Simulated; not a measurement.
Relaxed sheet of SiSnF$_{2}$ (a trial structure of the chair type):

```xyz
4
Lattice="4.4431 0.0000 0.0000 -2.2216 3.8478 0.0000 0.0000 0.0000 32.0000" Properties=species:S:1:pos:R:3 pbc="T T F"
Si    0.0000    2.5652   16.3413
Sn    2.2216    1.2826   15.6724
F     0.0000    2.5652   17.9790
F     2.2216    1.2826   13.7273
```

Computed with DFT PBE+D3(BJ), scalar-relativistic, plane waves, PAW. Cutoff 420 eV; k points 9×9×1 on the computed 4-atom cell (Γ-centred); Gaussian smearing, width 0.02 eV; no spin polarisation. The sheet is isolated along c (Coulomb cut-off).

Atoms relax at each strain; stress is positive in compression. Unstrained: gap 0.40 eV, thickness 4.252 Å.

(1) How does it respond to strain along x (y held) of -2, +2, +5 %?

An odd mesh misses points on the zone edge, so a gap read on it can be too wide. Gaps are read on the k points sampled, so a band crossing between them can be missed.

Answers

(1)
```
strain (%)  ΔE (meV/cell)  σxx (N/m)  σyy (N/m) gap thickness (Å)
        -2            7.4       0.71       0.18  0.43 eV          4.267
        +2            6.7      -0.62      -0.15  0.23 eV          4.237
        +5           38.5      -1.21      -0.26  0.04 eV          4.211
```

Wall time of the runs with 4 atoms in the input, where recorded: PBE+D3(BJ) cell relaxation, 70 s; PBE+D3(BJ) relaxation (3 runs), 3.1 to 3.3 min each. They ran on one thread (processor not recorded). This isn't a like-for-like benchmark. The program was a development build.
